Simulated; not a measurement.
Pressure against volume in Ti3SiPd2

It was reached by relaxing an invented guess, and it needn't be the stable form of this composition.

The calculation used DFT PBE, scalar-relativistic, plane waves, PAW. Settings of the last relaxation (6-atom cell): 420 eV, 12×12×4 k points, Gaussian smearing of 0.10 eV, no spin polarisation.

```
Ti Si Pd
1.0
     2.82190    0.00000    0.00000
     0.00000    2.82190    0.00000
     0.00000    0.00000   11.44624
Ti Si Pd
3 1 2
Direct
  0.50000 0.50000 0.15719
  0.50000 0.50000 0.50000
  0.50000 0.50000 0.84281
  0.00000 0.00000 0.00000
  0.00000 0.00000 0.33284
  0.00000 0.00000 0.66716
```

The cell was set to several volumes, with shape and atoms relaxed at each where symmetry leaves them free. Pressure is positive in compression, and energies count from the lowest row. No row has a gap on its mesh.

```csv
row,V (Å³/atom),P (GPa),ΔE (meV/atom)
1,13.368,25.54,129.1
2,13.824,17.50,68.3
3,14.280,?,?
4,14.736,4.91,6.7
5,15.191,0.03,0.0
6,15.647,-4.11,6.1
7,16.103,-7.61,22.9
8,16.710,-11.40,59.4
```

Question: Find B = −V·ΔP/ΔV from rows 4 and 6 and from rows 1 and 2, and from the two its slope B′ and its value B0 at zero pressure.

Answer: Rows 4 and 6 give −(14.736 + 15.647)/2 × (-4.11 − (4.91))/(15.647 − 14.736) = 150.4 GPa at a mean pressure of 0.40 GPa. Rows 1 and 2 give −(13.368 + 13.824)/2 × (17.50 − (25.54))/(13.824 − 13.368) = 239.7 GPa at a mean pressure of 21.52 GPa. So B′ = (239.7 − 150.4)/(21.52 − (0.40)) = 4.23 and B0 = 150.4 − 4.23 × (0.40) = 148.7 GPa. A third-order Birch–Murnaghan fit to all the energies gives B0 = 149.3 GPa and B′ = 4.5.

Question: Estimate the pressure and energy of row 3.

Answer: From row 5, V0 = 15.191 × (1 + (0.03)/148.7) = 15.194 Å³/atom. Murnaghan's form P = (B0/B′)·[(V0/V)^B′ − 1] gives (148.7/4.23) × [(15.194/14.280)^4.23 − 1] = 10.55 GPa; the computed pressure is 10.68 GPa, so the estimate is off by -0.13 GPa. The work of compression from row 4, with the mean of the two pressures, gives ΔE = 6.7 + (10.55 + 4.91)/2 × (14.736 − 14.280)/160.2 × 1000 = 28.7 meV/atom (1 eV/Å³ = 160.2 GPa); the computed value is 28.6 meV/atom.

All volumes keep the k mesh of the relaxed cell. A later test with randomly moved atoms came back to the same energy, though modes that don't fit the test's cell weren't probed.

Wall-clock times with 6 atoms in the input, where recorded: PBE cell relaxation (2 runs), 24 to 46 s each; PBE fixed-volume relaxation (7 runs), 38 to 44 s each. They ran on one thread of Intel Xeon 6975P-C (Granite Rapids). Launch command: `dft run input.yaml --threads 1 --pin off --max-ram 2560MiB --backend cpu --events-out ev --progress --plain --runs-dir out`. This isn't a like-for-like benchmark. The hosts were shared, and the program was a development build.
